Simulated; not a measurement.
# Li₃AlH₆: phonons across the zone

These are results of an electronic-structure code, DFT PBE, scalar-relativistic, plane waves, PAW, not measurements. Settings: 420 eV plane-wave cutoff, Γ-centred 6×6×6 mesh, fixed occupations. No spin polarisation. Phonons by linear response, acoustic sum rule imposed.

Equilibrium structure at this level:
```yaml
crystal:
  lattice:
    - [2.38948, 1.37957, 4.29291]
    - [-2.38948, 1.37957, 4.29291]
    - [0.00000, -2.75914, 4.29291]
  atoms:
    - { symbol: Li, position: [0.70386, 0.70386, 0.70386] }
    - { symbol: Li, position: [0.21192, 0.21192, 0.21192] }
    - { symbol: Li, position: [0.49190, 0.49190, 0.49190] }
    - { symbol: Al, position: [0.00724, 0.00724, 0.00724] }
    - { symbol: H, position: [0.10297, 0.80313, 0.37636] }
    - { symbol: H, position: [0.80313, 0.37636, 0.10297] }
    - { symbol: H, position: [0.89779, 0.26364, 0.64665] }
    - { symbol: H, position: [0.37636, 0.10297, 0.80313] }
    - { symbol: H, position: [0.64665, 0.89779, 0.26364] }
    - { symbol: H, position: [0.26364, 0.64665, 0.89779] }
```

The cell was found from a structure generator's guess, not taken from experiment. The q mesh is coarse, so values between its points are rough.

Force constants from linear response on a 2×2×2 q mesh.

Path: Γ–T–H2 | H0–L–Γ–S0 | S2–F–Γ. Only the points of the 2×2×2 mesh were computed; the rest is interpolation, which is rough on so few points. On the mesh no mode is imaginary. Distance along the path (Å⁻¹), then the branches (cm⁻¹, negative for imaginary; the LO field is included):
```
0.000  0 0 0 213 262 262 314 324 324 379 379 411 599 599 698 743 743 868 868 868 988 1039 1039 1094 1236 1236 1378 1378 1470 1560
0.183  45 52 83 213 252 255 309 325 333 379 380 409 591 598 695 741 748 866 867 877 990 1035 1040 1093 1237 1237 1374 1376 1470 1559
0.366  92 95 155 214 235 236 298 334 342 379 382 404 581 590 690 744 753 866 870 885 994 1031 1038 1090 1241 1241 1366 1369 1470 1558
0.549  128 128 198 215 218 222 286 342 347 380 382 399 574 578 685 749 755 865 879 890 999 1028 1033 1087 1247 1247 1358 1360 1470 1557
0.732  143 143 206 207 207 232 281 347 347 380 380 396 572 572 683 754 754 864 887 887 1001 1028 1028 1086 1250 1250 1354 1354 1470 1556
0.906  145 154 202 209 211 231 286 336 339 377 386 396 571 574 677 758 767 852 890 899 978 1028 1046 1082 1251 1259 1355 1356 1463 1557
1.079  151 175 195 213 217 232 298 315 323 367 391 399 567 577 665 767 790 834 897 917 949 1027 1054 1086 1255 1279 1359 1360 1446 1557
1.253  163 184 195 217 218 237 290 305 320 356 392 400 563 580 653 780 806 822 893 936 937 1025 1042 1101 1258 1296 1364 1366 1428 1559
1.427  170 184 193 214 221 244 275 304 326 354 390 398 561 579 644 793 808 819 876 941 954 1018 1032 1114 1259 1304 1366 1372 1420 1561
1.505  168 186 189 210 223 249 271 307 326 355 389 397 560 578 642 797 807 819 868 942 958 1015 1030 1117 1258 1305 1364 1373 1421 1562
1.659  162 176 191 201 225 252 279 314 324 359 387 394 560 578 638 798 806 823 857 932 967 1016 1029 1122 1254 1303 1360 1372 1431 1563
1.814  156 164 184 201 226 247 298 317 327 359 382 393 557 582 635 787 809 829 853 916 975 1022 1029 1124 1249 1300 1355 1370 1442 1563
1.969  148 159 182 200 227 242 308 324 332 354 378 394 554 589 632 779 810 835 852 904 980 1024 1034 1124 1244 1297 1353 1369 1448 1562
2.146  142 152 184 204 227 242 304 328 332 352 378 396 555 590 633 776 810 834 853 901 981 1024 1036 1124 1243 1294 1353 1370 1451 1562
2.346  112 121 188 204 231 244 297 326 335 346 379 402 562 592 645 767 812 823 855 891 983 1030 1045 1123 1240 1277 1356 1374 1459 1562
2.545  71 78 135 201 248 255 310 323 335 341 380 402 579 596 659 754 803 818 859 880 986 1035 1056 1120 1238 1259 1359 1377 1470 1560
2.744  22 29 47 208 260 268 314 324 326 344 379 399 596 598 665 745 790 818 865 872 988 1038 1065 1117 1236 1248 1362 1378 1477 1559
2.844  0 0 0 209 262 273 313 324 325 339 379 398 599 599 663 743 802 802 868 868 988 1039 1068 1120 1236 1248 1360 1378 1479 1559
3.086  54 70 110 203 249 264 313 323 331 337 382 398 586 594 660 752 802 811 859 879 987 1037 1060 1122 1240 1253 1359 1378 1473 1560
3.327  104 130 188 194 232 253 299 316 329 347 385 399 566 586 648 772 810 820 850 898 983 1029 1045 1125 1251 1266 1356 1380 1458 1562
3.569  143 175 187 197 230 257 282 314 324 359 384 396 559 579 638 790 807 836 842 925 970 1020 1032 1124 1259 1288 1355 1380 1438 1563
3.811  168 183 193 206 224 252 271 309 323 355 385 400 558 581 641 798 808 817 866 944 961 1014 1029 1118 1250 1319 1357 1374 1421 1562
3.854  169 182 194 207 226 255 269 308 321 352 383 403 558 582 642 797 808 814 870 943 964 1015 1030 1116 1247 1324 1358 1373 1419 1561
3.941  170 181 196 206 231 262 266 306 317 346 381 407 557 584 644 792 808 812 877 942 967 1017 1031 1112 1242 1335 1359 1371 1414 1561
4.028  166 181 199 206 234 262 273 304 312 340 380 410 556 587 645 786 808 813 882 942 969 1021 1033 1107 1237 1344 1361 1369 1409 1560
4.115  164 181 202 204 236 261 281 301 310 335 379 412 556 588 645 782 808 814 884 942 969 1023 1035 1104 1234 1348 1363 1368 1406 1560
4.271  162 177 200 203 236 261 284 302 310 335 380 412 557 588 646 781 809 814 883 938 970 1025 1037 1104 1234 1338 1362 1372 1410 1560
4.497  141 149 192 199 218 264 299 309 323 339 382 407 564 587 654 771 803 818 874 915 977 1030 1046 1105 1235 1300 1362 1377 1436 1560
4.723  93 99 136 202 230 268 310 317 335 346 385 398 579 592 665 756 790 824 866 891 983 1035 1056 1108 1237 1264 1364 1377 1460 1560
4.948  31 36 48 209 257 268 314 323 328 354 380 399 595 599 670 745 778 830 866 873 987 1039 1062 1110 1237 1245 1366 1378 1475 1559
```

Time and hardware: the PBE phonon run behind this needed 5.3 min (wall time) on 4 threads of Arm Neoverse V1, with a peak memory of 0.97 GiB. The command was `dft run input.yaml --threads 4 --pin off --max-ram 8192MiB --backend cpu --events-out ev --progress --plain --runs-dir out`. The host was shared with other jobs. The program was a development build.
